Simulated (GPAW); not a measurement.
Runs of GPAW 26.7.0 on AlCl. The structure is cubic, space group Fm-3m (No. 225). The conventional cell has a = 5.697 Å, b = 5.697 Å, c = 5.697 Å, α = 90.00°, β = 90.00°, γ = 90.00°. Al (site symmetry m-3m) has 6 Cl at 2.85 Å as nearest neighbours. Around Cl (site symmetry m-3m) lie 6 Al at 2.85 Å. The cell was built by a generator and needn't be a form met in nature.

```csv
level,potentials or basis,gap on the mesh (eV)
AM05,"PAW data sets generated in the run's folder for this functional, pw",0.81
PBEsol,"PAW data sets generated in the run's folder for this functional, pw",(a)
RPBE,"the program's PAW data sets (release 1.2.1) made for this functional, pw",0.93
LDA,"the program's PAW data sets (release 1.2.1) made for this functional, pw",0.82
```

Alike in all rows: task dielectric tensor; no spin polarisation; cell as given; k mesh 7 × 7 × 7; cutoff (eV) 500; smearing fermi-dirac 0.001 eV.

**Question.** Estimate the missing entries.

**Answer.** (a) 0.77.

Caveats: the long-wavelength limit can be off by a per cent or two.

A k mesh can miss the band edges.

Runs at the PBE level aren't shown here.

Cost: 4 timed runs behind this (inputs of 2 atoms) took 3.1 to 3.3 min of wall time each, on one thread of Arm Neoverse V1. The hosts were shared with other jobs, which can slow a run.
